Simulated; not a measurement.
Ti3C, before and after

The guess for Ti3C was proposed by analogy with related compounds (P-3m1, No. 164). Its size is a guess.

start.xyz

```xyz
4
Lattice="3.0000 0.0000 0.0000 -1.5000 2.5981 0.0000 0.0000 0.0000 6.8000" Properties=species:S:1:pos:R:3 pbc="T T T"
Ti    0.0000    1.7321    1.1900
Ti    1.5000    0.8660    5.6100
Ti    0.0000    0.0000    3.4000
C     0.0000    0.0000    0.0000
```

Computed with DFT PBE, scalar-relativistic, plane waves, PAW. Cutoff 420 eV, Gaussian smearing, Γ-centred meshes. Cell and atoms relax first on a coarse mesh, the cell is then made exact in the group found at 0.06 to 0.08 Å, and last on a converged mesh; the steps can't lower the symmetry of their start. No spin polarisation.

end.xyz

```xyz
4
Lattice="3.0439 0.0000 0.0000 -1.5220 2.6361 0.0000 0.0000 0.0000 7.1792" Properties=species:S:1:pos:R:3 pbc="T T T"
Ti    0.0000    1.7574    1.1678
Ti    1.5220    0.8787    6.0114
Ti    0.0000    0.0000    3.5896
C     0.0000    0.0000    0.0000
```

The symmetry stays P-3m1 (No. 164). The volume per atom grows by 8.7 %, from 13.3 to 14.4 Å³. The shortest distance goes from 2.10 Å (Ti–C) to 2.11 Å (Ti–C).

```json
{
  "Volume per atom": "14.40 Å³",
  "Density": "4.49 g/cm³",
  "Formation energy": "−0.44 eV/atom",
  "Gap on the 12×12×6 mesh of the 4-atom cell": "0 eV (a metal)"
}
```

Energies over the elements count from the elements' standard structures at the same level, with no fitted energy shifts. Whether it is stable depends on the other phases of the system, which aren't compared here.

The last run used Gaussian smearing of 0.10 eV. The reference form of C is held partly by dispersion forces, which this level lacks. A later test with randomly moved atoms came back to the same energy, though modes that don't fit the test's cell weren't probed.

Wall time of the runs with 4 atoms in the input, where recorded: PBE single point, 6.9 s; PBE cell relaxation (2 runs), 8 to 26 s each. They ran on one thread of Intel Xeon at 2.7 GHz. Launch command: `dft run input.yaml --threads 1 --pin off --max-ram 2560MiB --backend cpu --events-out ev --progress --plain --runs-dir out`. The times give a sense of scale, and aren't a controlled comparison. The hosts were shared with other jobs. The program was a development build.
